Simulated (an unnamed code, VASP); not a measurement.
Two plane-wave programs on AlGaN2

The input INCAR:

```
ALGO = Fast
EDIFF = 1E-7
ENCUT = 520
GGA = PE
ISIF = 2
ISMEAR = -1
LASPH = T
LCHARG = T
LELF = T
LREAL = F
LVHAR = T
LWAVE = F
NBANDS = 21
NELM = 60
PREC = Accurate
SIGMA = 0.02
```

The input KPOINTS:

```
k-points
0
Gamma
  10 10 10
```

The input POSCAR:

```
AlGaN2
1.0
    1.5677238945      0.9051258125      5.1201613487
   -1.5677238945      0.9051258125      5.1201613487
    0.0000000000     -1.8102516250      5.1201613487
Al Ga N
1 1 2
Direct
    1.0002576468      0.0002576468      0.0002576468
    0.4997971944      0.4997971944      0.4997971944
    0.3723428201      0.3723428201      0.3723428201
    0.8776023387      0.8776023387      0.8776023387
```

Input for the unnamed code:

```yaml
crystal:
  lattice:
    - [1.5677238945, 0.9051258125, 5.1201613487]
    - [-1.5677238945, 0.9051258125, 5.1201613487]
    - [0.0, -1.810251625, 5.1201613487]
  atoms:
    - { symbol: Al, position: [1.0002576468, 0.0002576468, 0.0002576468] }
    - { symbol: Ga, position: [0.4997971944, 0.4997971944, 0.4997971944] }
    - { symbol: "N", position: [0.3723428201, 0.3723428201, 0.3723428201] }
    - { symbol: "N", position: [0.8776023387, 0.8776023387, 0.8776023387] }
kpoints:
  mp_grid: { grid: [10, 10, 10] }
  band_path:
    path:
      - [[0.0, 0.0, 0.0], [-0.5, -0.5, -0.5], [-0.5, -0.187500028075, -0.812499971925]]
      - [[-0.187500028075, 0.187500028075, -0.5], [0.0, 0.0, -0.5], [0.0, 0.0, 0.0], [0.0, 0.343750014038, -0.343750014038]]
      - [[-0.343750014038, 0.0, -0.656249985962], [-0.5, 0.0, -0.5], [0.0, 0.0, 0.0]]
    npoints: 10
hamiltonian:
  xc: pbe
scf:
  occupations: { method: fermi_dirac, width: 0.02 }
  n_extra_bands: 5
output:
  forces: true
  stress: true
  eigenvalues: true
```

The cell was built by a generator and needn't be a form met in nature.

Alike in both runs: task single point; functional PBE; k mesh 10 × 10 × 10; occupations fermi-dirac, width 0.02 eV; no spin polarisation.

|  | VASP | unnamed code |
| --- | --- | --- |
| version | VASP 6.6.1 | unnamed code |
| potentials or method | VASP PAW PBE potentials, release 64 (Al, Ga_d, N) | plane waves, PAW |
| plane-wave cutoff (eV) | 520 | 420 |
| valence electrons in the cell | 26 | 26 |

```csv
,VASP,unnamed code,unnamed code less VASP
gap on the k mesh at the Fermi level (eV),2.72,2.71,-0.009
pressure (GPa),5.3,5.4,+0.11
rms of the force components (eV/Å),0.038,0.032,-0.0056
```

Atom by atom the forces differ by 0.006 eV/Å (rms over components). The functional is the same, so the differences come from potentials, cutoffs and numerics.

A k mesh can miss the band edges. As with any semilocal functional, this PBE gap is likely too small.
